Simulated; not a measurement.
The calculation used DFT PBE, scalar-relativistic, plane waves, PAW. All cells share a 420 eV cutoff and Γ-centred k meshes spaced at most about 0.3 Å⁻¹ (about 0.25 or finer for metals, 2π included). Spin is collinear in cells that carry moments; the others ran without spin or lost their moments.

All energies are static (0 K, no zero-point motion).

Compare these two cells of MnB3C3, each relaxed at this level.

1. (no moments)

```cif
data_structure
_symmetry_space_group_name_H-M 'P6_3/mcm'
_symmetry_Int_Tables_number 193
_cell_length_a 4.7040
_cell_length_b 4.7040
_cell_length_c 5.9397
_cell_angle_alpha 90.000
_cell_angle_beta 90.000
_cell_angle_gamma 120.000
_cell_volume 113.82
loop_
_atom_site_label
_atom_site_type_symbol
_atom_site_symmetry_multiplicity
_atom_site_Wyckoff_symbol
_atom_site_fract_x
_atom_site_fract_y
_atom_site_fract_z
_atom_site_occupancy
Mn1 Mn 2 b 0.00000 0.00000 0.50000 1
B1 B 6 g 0.65740 0.00000 0.75000 1
C1 C 6 g 0.67593 0.67593 0.75000 1
```

2. (parallel moments up to 2.7 μB)

```cif
data_structure
_symmetry_space_group_name_H-M 'P-6m2'
_symmetry_Int_Tables_number 187
_cell_length_a 2.7168
_cell_length_b 2.7168
_cell_length_c 11.7731
_cell_angle_alpha 90.000
_cell_angle_beta 90.000
_cell_angle_gamma 120.000
_cell_volume 75.26
loop_
_atom_site_label
_atom_site_type_symbol
_atom_site_symmetry_multiplicity
_atom_site_Wyckoff_symbol
_atom_site_fract_x
_atom_site_fract_y
_atom_site_fract_z
_atom_site_occupancy
Mn1 Mn 1 a 0.00000 0.00000 0.00000 1
B1 B 1 f 0.66667 0.33333 0.50000 1
B2 B 2 h 0.33333 0.66667 0.85209 1
C1 C 1 d 0.33333 0.66667 0.50000 1
C2 C 2 i 0.66667 0.33333 0.85703 1
```

Question: Which would you expect to be lower, and how large is the difference?

Answer: Cell 1 is lower, by 164 meV/atom. Cell 1 has space group P6_3/mcm (No. 193), 8.1 Å³/atom and no gap on its mesh; cell 2 has space group P-6m2 (No. 187), 10.8 Å³/atom and no gap. Their magnetic states differ too. Even the lower one lies +0.05 eV/atom against the reference forms of the elements (uncorrected), so neither is stable at this level. In cell 1, around Mn lie 6 C at 2.13 Å and 6 B at 2.19 Å; around B lie 3 C at 1.57 Å and 2 Mn at 2.19 Å; around C lie 3 B at 1.57 Å and 2 Mn at 2.13 Å. In cell 2, Mn has 6 C at 2.30 Å and 6 B at 2.34 Å; B on a site of symmetry -6m2 has 3 C at 1.57 Å; C on a site of symmetry -6m2 is surrounded by 3 B at 1.57 Å; 2 more sites not described. Both come from invented guesses. The lowest form computed is the arrangement of cell 1 with parallel moments up to 1.6 μB (P6_3/mcm), 48 meV/atom below it.

Weakly bound directions are ill-defined at this level, which has no dispersion term (P-6m2), and this can change margins and order among such cells. The magnetic state reached may not be the lowest. Cells relaxed within their symmetry can be saddle points. Some candidate types were left out of the draw beforehand, so a known form may be missing.
